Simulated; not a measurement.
Be2Zn3Se5 and its competing phases

Theory: DFT PBE, scalar-relativistic, plane waves, PAW. Settings: cutoff 420 eV, Γ-centred meshes spaced at most about 0.3 Å⁻¹ (2π included), Gaussian smearing. No spin polarisation.

The zero of energy is the elements' standard structures at the same level; no fitted shifts are applied.

These are static total energies at zero pressure. The reference form of Se is held partly by dispersion forces, which this level lacks.

The competitors are the elements and 3 reference phases of this chemical system (from databases or known types: BeSe, ZnSe, ZnSe2), relaxed at the same level; other known phases may be missing.

The candidate was reached from: Be and Zn ordered on zinc blende sites.

```xyz
10
Lattice="-1.9389 1.9389 13.9317 1.9389 -1.9389 13.9317 1.9389 1.9389 -13.9317" Properties=species:S:1:pos:R:3 pbc="T T T"
Be    0.0000    0.0000   19.6613
Be    0.0000    0.0000    8.2021
Zn    0.0000    0.0000   24.8618
Zn    0.0000    0.0000   13.9317
Zn    0.0000    0.0000    3.0016
Se    1.9389    0.0000    6.9659
Se    0.0000    1.9389    9.4161
Se    1.9389    0.0000   12.4302
Se    1.9389    0.0000    1.5015
Se    0.0000    1.9389    4.5156
```

Q: Is it stable, and against what?

A: Not stable. Its formation energy is -0.716 eV/atom. The lowest competing mixture at this composition is this:

```json
{"phase": "BeSe", "space group": "F-43m (No. 216)", "source": "COD", "share of atoms": "0.4000", "ΔE_f (eV/atom)": "-0.797"}
{"phase": "ZnSe", "space group": "F-43m (No. 216)", "source": "Materials Project", "share of atoms": "0.6000", "ΔE_f (eV/atom)": "-0.713"}
```

The mixture lies at -0.747 eV/atom, and the candidate lies 31 meV/atom above it. The candidate matches no cell in the subsets of the Crystallography Open Database and the Materials Project at hand. Such a margin is small enough for a metastable phase. Whether it is a true minimum wasn't tested by phonons.
